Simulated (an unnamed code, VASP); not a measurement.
**TiTe: VASP beside the unnamed code**

The input INCAR:

```
ALGO = Normal ; EDIFF = 1E-6
ENCUT = 520 ; ISIF = 2
ISMEAR = -1 ; LASPH = True
LCHARG = True ; LELF = True
LMIXTAU = True ; LREAL = False
LVHAR = True ; LWAVE = False
METAGGA = R2SCAN ; NELM = 100
PREC = Accurate ; SIGMA = 0.05
```

Contents of KPOINTS:

```
k-points
0
Gamma
  8 8 8
```

The input POSCAR:

```
TiTe
1.0
    0.0000000000      3.0500668100      3.0500668100
    3.0500668100      0.0000000000      3.0500668100
    3.0500668100      3.0500668100      0.0000000000
Ti Te
1 1
Direct
    0.5000000000      0.5000000000      0.5000000000
    0.0000000000      0.0000000000      0.0000000000
```

Contents of input.yaml:

```yaml
crystal:
  lattice:
    - [0.0, 3.05006681, 3.05006681]
    - [3.05006681, 0.0, 3.05006681]
    - [3.05006681, 3.05006681, 0.0]
  atoms:
    - { symbol: Ti, position: [0.5, 0.5, 0.5] }
    - { symbol: Te, position: [0.0, 0.0, 0.0] }
hamiltonian:
  xc: r2scan
  pseudopotentials: { kind: paw }
kpoints:
  mp_grid: { grid: [8, 8, 8] }
scf:
  occupations: { method: fermi_dirac, width: 0.05 }
output:
  forces: true
  stress: true
  eigenvalues: true
  write_density: true
  write_potential: true
  elf: true
  volumetric_format: npy
```

The cell comes from a database or a generator and needn't be the stable form of this composition.

Alike in both runs: task single point; functional r2SCAN; k mesh 8 × 8 × 8; occupations fermi-dirac, width 0.05 eV; no spin polarisation.

```csv
,VASP,unnamed code
version,VASP 6.6.1,unnamed code
potentials or method,"VASP PAW PBE potentials, release 64 (Ti_sv, Te)",unnamed-code PAW
plane-wave cutoff (eV),520,500
valence electrons in the cell,18,28
```

```csv
,VASP,unnamed code,unnamed code less VASP
gap on the k mesh at the Fermi level (eV),none,none,-
pressure (GPa),-11.3,-11.4,-0.07
```

A gap of «none» marks a metal or a gap that the smearing closes. With one functional, cell and mesh, what is left measures potentials, basis and numerics. The two sets of potentials don't hold the same shells in valence.

Caveats: the bands computed are all filled at some k points, so no gap is given (VASP); the PAW data sets were made with another functional, which shifts forces and pressure a little (VASP); the PAW data sets come from PBE, with cores solved anew for the run's functional, which leaves a small shift of forces and pressure (unnamed code). Spin-orbit coupling is left out, which matters for the levels of Te.

Time and hardware:

|  | VASP | unnamed code |
| --- | --- | --- |
| wall time | not given | 5.3 s |
| run on | 1 core | 2 threads |
| processor | Intel Xeon Platinum 8259CL (Skylake/Cascade Lake) | Arm Neoverse V1 |
| launch command | `mpirun -np 1 vasp_std > vasp.out` | `dft run input.yaml --threads 2 --pin off --max-ram 5632MiB --backend cpu --events-out ev --progress --plain --runs-dir out` |

Each time is that of a single run on a host shared with other jobs, which can slow it. A time includes anything else that the run computed. The unnamed code was a development build.
